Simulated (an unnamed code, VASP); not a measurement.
## Two plane-wave programs on Ge2Pt3

Contents of INCAR:

```
PREC = Accurate ; ENCUT = 520
EDIFF = 1E-6 ; ISMEAR = 0
SIGMA = 0.1 ; LREAL = False
LASPH = True ; NELM = 60
ALGO = Fast ; ISIF = 2
LWAVE = False ; LCHARG = False
GGA = PE ; NBANDS = 37
```

KPOINTS

```
Automatic mesh
0
Gamma
  4 4 4
```

POSCAR

```
Ge2Pt3
1.0
    3.7716250500      0.0000000000      0.0000000000
    0.0000000000      3.7716250500      0.0000000000
    0.0000000000      0.0000000000      5.5551467200
Ge Pt
2 3
Direct
    0.0000000000      0.0000000000      0.7211286400
    0.5000000000      0.5000000000      0.2898103300
    0.5000000000      0.0000000000      0.9934612500
    0.0000000000      0.5000000000      0.9934612500
    0.0000000000      0.0000000000      0.2721384500
```

Input for the unnamed code:

```yaml
crystal:
  lattice:
    - [3.77162505, 0.0, 0.0]
    - [0.0, 3.77162505, 0.0]
    - [0.0, 0.0, 5.55514672]
  atoms:
    - { symbol: Ge, position: [0.0, 0.0, 0.72112864] }
    - { symbol: Ge, position: [0.5, 0.5, 0.28981033] }
    - { symbol: Pt, position: [0.5, 0.0, 0.99346125] }
    - { symbol: Pt, position: [0.0, 0.5, 0.99346125] }
    - { symbol: Pt, position: [0.0, 0.0, 0.27213845] }
basis:
  ecutwfc: 420
kpoints:
  mp_grid: { grid: [4, 4, 4] }
hamiltonian:
  xc: pbe
scf:
  occupations: { method: gaussian, width: 0.1 }
  lower_state_search: "off"
output:
  forces: true
  stress: true
  eigenvalues: true
```

Change from the starting cell: species swapped into the Cu3Te2 type (P4mm, No. 99).

Alike in both runs: task single point; functional PBE; k mesh 4 × 4 × 4; occupations gaussian, width 0.1 eV; no spin polarisation.

|  | VASP | unnamed code |
| --- | --- | --- |
| version | VASP 6.6.1 | unnamed code |
| potentials or method | VASP PAW PBE potentials, release 64 (Ge_d, Pt) | scalar-relativistic, plane waves, PAW |
| plane-wave cutoff (eV) | 520 | 420 |
| valence electrons in the cell | 58 | 82 |

The unnamed code gave:

| Property | Result |
| --- | --- |
| gap on the k mesh at the Fermi level (eV) | none |
| rms of the force components (eV/Å) | 3.523 |

Task: Estimate VASP's values.

Result: gap on the k mesh at the Fermi level (eV): none; rms of the force components (eV/Å): 3.514.

Atom by atom the forces differ by 0.024 eV/Å (rms over components). A gap of «none» marks a metal or a gap that the smearing closes. The two sets of potentials don't hold the same shells in valence.

Caveats: the k mesh is coarse (spacing up to 0.42 Å⁻¹), so the values aren't converged; forces of over 1 eV/Å show positions far from the minimum, so gaps and moduli don't describe the material at rest. The runs have no spin-orbit coupling, so splittings on Pt are missing.

Run times:

- unnamed code: 9.9 s of wall time on 1 thread of an Intel Xeon at 2.5 GHz (Skylake/Cascade Lake), started by `dft run input.yaml --threads 1 --pin off --max-ram 2560MiB --backend cpu --events-out ev --progress --plain --runs-dir out`.

Each run was timed once on a shared host, so it is rough. A run may also have computed things that aren't shown. The unnamed code was a development build. These times show the scale of the cost.
